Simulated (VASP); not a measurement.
# B9HN9 in VASP: notebook

Runs on B9HN9. Level: r2SCAN. Tasks: single point.

Everything below comes from runs of VASP 6.6.1. Logs are shortened: lines on timing, memory, paths and dates and some standing lists are left out, and cuts for length are marked.

## 1. The structure

The cell holds a slab with vacuum, 19 atoms: a = 7.530 Å, b = 7.530 Å, c = 11.000 Å, α = 90.00°, β = 90.00°, γ = 120.00°.

The cell was built by a generator and needn't be a form met in nature.

## 2. Single point, r2SCAN, collinear spin, typed start

File POSCAR:

```
B9HN9
1.0
    7.5299998742      0.0000000726      0.0000000000
   -3.7649998742      6.5211710726      0.0000000000
    0.0000000000      0.0000000000     11.0000000000
B N H
9 9 1
Direct
   -0.0080827677     -0.0044735600      0.0853629459
   -0.0080827677      0.3297241256      0.0853629459
   -0.0077897505      0.6627717914      0.0825632863
    0.3252209026     -0.0044837753      0.0853905860
    0.3255028740      0.3294181037      0.1037589320
    0.3252209026      0.6630380113      0.0853905860
    0.6588499218     -0.0039083724      0.0867096040
    0.6594344908      0.3297343290      0.0852597730
    0.6594344908      0.6630334951      0.0852597730
    0.2132363087      0.1048448134      0.0868324722
    0.2132363087      0.4417248287      0.0868324722
    0.2143507807      0.7738420570      0.0827851241
    0.5476834054      0.1072607804      0.0868326275
    0.5500783545      0.4417058439      0.0867249279
    0.5476834054      0.7737559583      0.0868326275
    0.8811838676      0.1072586005      0.0868070052
    0.8811289535      0.4406238938      0.0827635152
    0.8811289535      0.7738383931      0.0827635152
    0.3257667055      0.3295500194      0.2348581707
```

File INCAR.step1:

```
  PREC = Accurate
  ENCUT = 520
  ISMEAR = 0
  SIGMA = 0.05
  LREAL = Auto
  LASPH = True
  NELM = 150
  ISPIN = 2
  MAGMOM = 0 0 0 0 0 0 0 0 0 0 0 0 0 0 0 0 0 0 1
  NBANDS = 56
  GGA = PE
  ALGO = Normal
  EDIFF = 1E-4
  LWAVE = True
  LCHARG = False
```

File INCAR.step2:

```
  PREC = Accurate
  ENCUT = 520
  EDIFF = 1E-7
  ISMEAR = 0
  SIGMA = 0.05
  LREAL = Auto
  LASPH = True
  NELM = 150
  ALGO = Normal
  ISIF = 2
  LWAVE = False
  LCHARG = True
  ISPIN = 2
  MAGMOM = 0 0 0 0 0 0 0 0 0 0 0 0 0 0 0 0 0 0 1
  LORBIT = 11
  METAGGA = R2SCAN
  LMIXTAU = True
  LELF = True
  LVHAR = True
  NBANDS = 56
  ISTART = 1
```

File KPOINTS:

```
regular mesh
0
Gamma
  2 2 1
```

Potentials or basis: VASP PAW PBE potentials, release 64 (B, N, H).

The run is started by

```bash
$ cat potpaw_PBE.64/B/POTCAR potpaw_PBE.64/N/POTCAR potpaw_PBE.64/H/POTCAR > POTCAR
$ cp INCAR.step1 INCAR
$ mpirun -np 1 vasp_std > vasp.out
$ cp INCAR.step2 INCAR
$ mpirun -np 1 vasp_std > vasp.out
```

OUTCAR:

```text
PREC = Accurate
   ENCUT = 520
   EDIFF = 1E-7
   ISMEAR = 0
   LREAL = Auto
   LASPH = True
   NELM = 150
   ISIF = 2
   ISPIN = 2
   LORBIT = 11
   METAGGA = R2SCAN
   ISTART = 1

 ion  position               nearest neighbor table
   1  0.992  0.996  0.085-  10 1.44  18 1.45  16 1.45
   2  0.992  0.330  0.085-  11 1.44  17 1.45  16 1.45
   3  0.992  0.663  0.083-  12 1.45  17 1.45  18 1.45
   4  0.325  0.996  0.085-  10 1.44  12 1.45  13 1.45
   5  0.326  0.329  0.104-  19 1.44  10 1.48  11 1.48  14 1.48
   6  0.325  0.663  0.085-  11 1.44  12 1.45  15 1.45
   7  0.659  0.996  0.087-  16 1.45  13 1.45  15 1.45
   8  0.659  0.330  0.085-  14 1.44  17 1.45  13 1.45
   9  0.659  0.663  0.085-  14 1.44  18 1.45  15 1.45
  10  0.213  0.105  0.087-   4 1.44   1 1.44   5 1.48
  11  0.213  0.442  0.087-   6 1.44   2 1.44   5 1.48
  12  0.214  0.774  0.083-   6 1.45   4 1.45   3 1.45
  13  0.548  0.107  0.087-   7 1.45   4 1.45   8 1.45
  14  0.550  0.442  0.087-   9 1.44   8 1.44   5 1.48
  15  0.548  0.774  0.087-   7 1.45   6 1.45   9 1.45
  16  0.881  0.107  0.087-   7 1.45   2 1.45   1 1.45
  17  0.881  0.441  0.083-   2 1.45   8 1.45   3 1.45
  18  0.881  0.774  0.083-   1 1.45   9 1.45   3 1.45
  19  0.326  0.330  0.235-   5 1.44

  LATTYP: Found a hexagonal cell.
 ALAT       =     7.5299998742
 C/A-ratio  =     1.4608233976

  Lattice vectors:

 A1 = (   7.5299998742,   0.0000000726,   0.0000000000)
 A2 = (  -3.7649998742,   6.5211710726,   0.0000000000)
 A3 = (   0.0000000000,   0.0000000000,  11.0000000000)

Analysis of symmetry for initial positions (statically):
=====================================================================
 Subroutine PRICEL returns:
 Original cell was already a primitive cell.

 Routine SETGRP: Setting up the symmetry group for a
 hexagonal supercell.

 Subroutine GETGRP returns: Found  2 space group operations
 (whereof  1 operations were pure point group operations)
 out of a pool of 24 trial point group operations.

The static configuration has the point symmetry C_1 .
 The point group associated with its full space group is C_1h.

Analysis of symmetry for dynamics (positions and initial velocities):
=====================================================================
 Subroutine PRICEL returns:
 Original cell was already a primitive cell.

 Routine SETGRP: Setting up the symmetry group for a
 hexagonal supercell.

 Subroutine GETGRP returns: Found  2 space group operations
 (whereof  1 operations were pure point group operations)
 out of a pool of 24 trial point group operations.

The dynamic configuration has the point symmetry C_1 .
 The point group associated with its full space group is C_1h.

Analysis of structural, dynamic, and magnetic symmetry:
=====================================================================
 Subroutine PRICEL returns:
 Original cell was already a primitive cell.

 Routine SETGRP: Setting up the symmetry group for a
 hexagonal supercell.

 Subroutine GETGRP returns: Found  2 space group operations
 (whereof  1 operations were pure point group operations)
 out of a pool of 24 trial point group operations.

The overall configuration has the point symmetry C_1 .
 The point group associated with its full space group is C_1h.

 Subroutine INISYM returns: Found  2 space group operations
 (whereof  1 operations are pure point group operations),
 and found     1 'primitive' translations

----------------------------------------------------------------------------------------

                                     Primitive cell

  volume of cell :     540.1486

  direct lattice vectors                    reciprocal lattice vectors
     7.529999874  0.000000073  0.000000000     0.132802126  0.076673343  0.000000000
    -3.764999874  6.521171073  0.000000000    -0.000000001  0.153346689  0.000000000
     0.000000000  0.000000000 11.000000000     0.000000000  0.000000000  0.090909091

  length of vectors
[... 77 lines left out ...]
   number of dos      NEDOS =    301   number of ions     NIONS =     19
   total plane-waves  NPLWV = 263424
   dimension x,y,z NGX =    56 NGY =   56 NGZ =   84
   dimension x,y,z NGXF=   112 NGYF=  112 NGZF=  168
   ions per type =               9   9   1
   NGX,Y,Z   is equivalent  to a cutoff of  12.36, 12.36, 12.70 a.u.
   NGXF,Y,Z  is equivalent  to a cutoff of  24.73, 24.73, 25.39 a.u.
 SYSTEM =  unknown system
   PREC   = accura    normal or accurate (medium, high low for compatibility)
   ISTART =      1    job   : 0-new  1-cont  2-samecut
   ICHARG =      0    charge: 1-file 2-atom 10-const
   ISPIN  =      2    spin polarized calculation?
   LNONCOLLINEAR =      F non collinear calculations
   LSORBIT =      F    spin-orbit coupling
   LASPH  =      T    aspherical Exc in radial PAW
   ENCUT  =  520.0 eV  38.22 Ry    6.18 a.u.  14.00 14.00 20.45*2*pi/ulx,y,z
   NELM   =    150;   NELMIN=  2; NELMDL=  0     # of ELM steps
   EDIFF  = 0.1E-06   stopping-criterion for ELM
   LREAL  =      T    real-space projection
   EDIFFG = 0.1E-05   stopping-criterion for IOM
   NSW    =      0    number of steps for IOM
   IBRION =     -1    ionic relax: 0-MD 1-quasi-New 2-CG
   NFREE  =      0    steps in history (QN), initial steepest desc. (CG)
   ISIF   =      2    stress and relaxation
   ISYM   =      2    0-nonsym 1-usesym 2-fastsym
   POTIM  = 0.5000    time-step for ionic-motion
   TEBEG  =    0.0;   TEEND  =   0.0 temperature during run
   PSTRESS=    0.0 pullay stress
   NELECT =      73.0000    total number of electrons
   NUPDOWN=      -1.0000    fix difference up-down
   EMIN   =  10.00;   EMAX   =-10.00  energy-range for DOS
   EFERMI =   0.00;   METHOD = LEGACY
   ISMEAR =     0;   SIGMA  =   0.05  broadening in eV -4-tet -1-fermi 0-gaus
   EFERMI_NEDOS =   21; number of points for ismear=-14 and -15
   IALGO  =     38    algorithm
   IMIX   =      4    mixing-type and parameters
     AMIX     =   0.40;   BMIX     =  1.00
     AMIX_MAG =   1.60;   BMIX_MAG =  1.00
  volume/ion in A,a.u.               =      28.43       191.85
  Fermi-wavevector in a.u.,A,eV,Ry     =   0.840127  1.587609  9.603163  0.705813
  Thomas-Fermi vector in A             =   1.954458
   LORBIT       =     11    0 simple, 1 ext, 2 COOP (PROOUT), +10 PAW based schemes
   METAGGA = R2SCAN    functional components
   LHFCALC =     F    Hartree Fock is set to
   AEXX    =    0.0000 exact exchange contribution
   IVDW    =     0    specifies the selected vdW correction
   LEPSILON=     F    determine dielectric tensor
   LRPA    =     F    only Hartree local field effects (RPA)
 spin polarized calculation
 Gauss-broadening in eV      SIGMA  =   0.05
  energy-cutoff  :      520.00
  volume of cell :      540.15
 maximum number of plane-waves:     14526
   NGX = 29   NGY = 29   NGZ = 41

 number of electron      73.0000000 magnetization       1.0000001

 Free energy of the ion-electron system (eV)
  ---------------------------------------------------
  ext. energy  EPLUGINS =         0.00000000
  ---------------------------------------------------
  free energy    TOTEN  =      -174.41984756 eV

  energy without entropy =     -174.41984756  energy(sigma->0) =     -174.41984756

 E-fermi :  -3.1134     XC(G=0):  -3.8630

 val. band max:       -3.3529274478   @ k =  -0.0000   0.5000   0.0000
 cond. band min:      -1.6719322211   @ k =   0.0000   0.0000   0.0000
 fundamental gap:      1.6809952267
 Fermi energy:        -3.1134099734

 spin component 1

 k-point     1 :       0.0000    0.0000    0.0000
  band No.  band energies     occupation
      1     -22.2766      1.00000
      2     -20.3022      1.00000
      3     -20.3018      1.00000
      4     -20.2794      1.00000
      5     -20.2534      1.00000
      6     -20.2528      1.00000
[... 142 lines left out ...]
     47       4.1497      0.00000
     48       4.4629      0.00000
 Fermi energy:        -3.1134099734

 spin component 2

 k-point     1 :       0.0000    0.0000    0.0000
  band No.  band energies     occupation
      1     -22.2172      1.00000
      2     -20.2445      1.00000
      3     -20.2439      1.00000
      4     -20.2436      1.00000
      5     -20.1676      1.00000
      6     -20.1670      1.00000
[... 142 lines left out ...]
     47       4.1751      0.00000
     48       4.4172      0.00000
 [bands above 48 left out]

------------------------ aborting loop because EDIFF is reached ----------------------------------------

  FORCE on cell =-STRESS in cart. coord.  units (eV):
  Direction    XX          YY          ZZ          XY          YZ          ZX
  --------------------------------------------------------------------------------------
  -------------------------------------------------------------------------------------
  Total       -1.9556842     -1.9552394     -0.2430265     -0.0003852     -0.0002928     -0.0005073
  in kB       -5.8009091     -5.7995899     -0.7208601     -0.0011424     -0.0008685     -0.0015046
  external PRESSURE =      -4.1071197 kB  Pullay stress =       0.0000000 kB

 VOLUME and BASIS-vectors are now :
 -----------------------------------------------------------------------------
  energy-cutoff  :      520.00
  volume of cell :      540.15
      direct lattice vectors                 reciprocal lattice vectors
     7.529999874  0.000000073  0.000000000     0.132802126  0.076673343  0.000000000
    -3.764999874  6.521171073  0.000000000    -0.000000001  0.153346689  0.000000000
     0.000000000  0.000000000 11.000000000     0.000000000  0.000000000  0.090909091

 POSITION                                       TOTAL-FORCE (eV/Angst)
 -----------------------------------------------------------------------------------
      3.72098      6.49200      0.93899        -0.005018     -0.001424     -0.006035
      6.22773      2.15019      0.93899        -0.003742     -0.003633     -0.006035
      4.97601      4.32205      0.90820        -0.001865     -0.001077      0.004877
     -1.29921      6.49193      0.93930         0.006736      0.002296     -0.008424
      1.21078      2.14819      1.14135         0.004712      0.002721     -0.041538
     -0.04742      4.32378      0.93930         0.005356      0.004685     -0.008424
[... 11 lines left out ...]
      3.72140      5.04633      0.91040         0.004294     -0.004061     -0.004169
      1.21227      2.14905      2.58344        -0.000806     -0.000465      0.038548
 -----------------------------------------------------------------------------------
    total drift:                                0.001112      0.000027      0.001672

  FREE ENERGIE OF THE ION-ELECTRON SYSTEM (eV)
  ---------------------------------------------------
  free  energy   TOTEN  =      -174.4198475621 eV

  energy  without entropy=     -174.4198475621  energy(sigma->0) =     -174.41984756

 total charge

# of ion       s       p       d       tot
------------------------------------------
    1        0.743   1.402   0.000   2.145
    2        0.743   1.402   0.000   2.145
    3        0.742   1.395   0.000   2.136
    4        0.743   1.402   0.000   2.145
    5        0.717   1.398   0.000   2.115
    6        0.743   1.402   0.000   2.145
[... 11 lines left out ...]
   18        1.237   2.819   0.000   4.056
   19        0.469   0.010   0.000   0.479
--------------------------------------------------
tot         18.267  37.887   0.000  56.154

 magnetization (x)

# of ion       s       p       d       tot
------------------------------------------
    1       -0.001  -0.003   0.000  -0.004
    2       -0.001  -0.003   0.000  -0.004
    3       -0.000   0.001   0.000   0.001
    4       -0.001  -0.003   0.000  -0.004
    5       -0.009  -0.013   0.000  -0.022
    6       -0.001  -0.003   0.000  -0.004
[... 11 lines left out ...]
   18        0.000   0.006   0.000   0.006
   19        0.272   0.000   0.000   0.272
--------------------------------------------------
tot          0.278   0.314   0.000   0.592
```

Run time: 17 min. Hardware: 1 thread of Intel Xeon Platinum 8488C (Sapphire Rapids), shared host; peak memory 0.97 GiB.

Results:

```
Free energy                                           : -174.4198 eV
Largest force                                         : 0.042 eV/Å
Band gap on the k mesh                                : 1.68 eV, indirect (least direct gap 1.79 eV)
Net moment                                            : 1.00 μB per cell
Site moments                                          : B -0.00, +0.00, -0.02; N +0.10, +0.01, +0.02; H +0.27 μB
Valence electrons inside the program's atomic spheres : B 2.15, 2.14, 2.12, 2.13; N 4.04, 4.06, 4.05; H 0.48
```

Forces in eV/Å, atoms in the order of the input:
```
B   -0.005 -0.001 -0.006
B   -0.004 -0.004 -0.006
B   -0.002 -0.001  0.005
B    0.007  0.002 -0.008
B    0.005  0.003 -0.042
B    0.005  0.005 -0.008
B    0.000  0.000  0.013
B    0.002 -0.007  0.005
B   -0.005  0.005  0.005
N   -0.004  0.015  0.008
N    0.011 -0.011  0.008
N   -0.009 -0.005  0.003
N   -0.002  0.004 -0.004
N   -0.010 -0.006  0.002
N    0.003 -0.004 -0.004
N    0.005  0.003  0.000
N   -0.001  0.006 -0.004
N    0.004 -0.004 -0.004
H   -0.001  0.000  0.039
```

Levels at points of the mesh, in eV from the valence-band top:
Spin up:
```tsv
k point	band 33	band 34	band 35	band 36	band 37	band 38	band 39	band 40	band 41	band 42
(0.00, 0.00, 0.00)	-1.63	-1.63	-0.35	-0.35	-0.30	5.01	5.14	5.63	6.40	7.15
(0.50, 0.00, 0.00)	-1.44	-1.43	-1.35	-1.24	0.00	5.25	5.80	5.87	5.88	5.90
(0.00, 0.50, 0.00)	-1.44	-1.43	-1.35	-1.24	0.00	5.25	5.80	5.87	5.88	5.90
```
Spin down:
```tsv
k point	band 34	band 35	band 36	band 37	band 38	band 39
(0.00, 0.00, 0.00)	-1.59	-0.16	-0.16	1.68	5.04	5.13
(0.50, 0.00, 0.00)	-1.26	-1.18	-1.08	1.79	5.29	5.82
(0.00, 0.50, 0.00)	-1.26	-1.18	-1.08	1.79	5.29	5.82
```

Caveat: the k mesh is coarse (spacing up to 0.48 Å⁻¹), so the values aren't converged; the PAW data sets were made with another functional, which shifts forces and pressure a little.

[end of part 1 of 2]
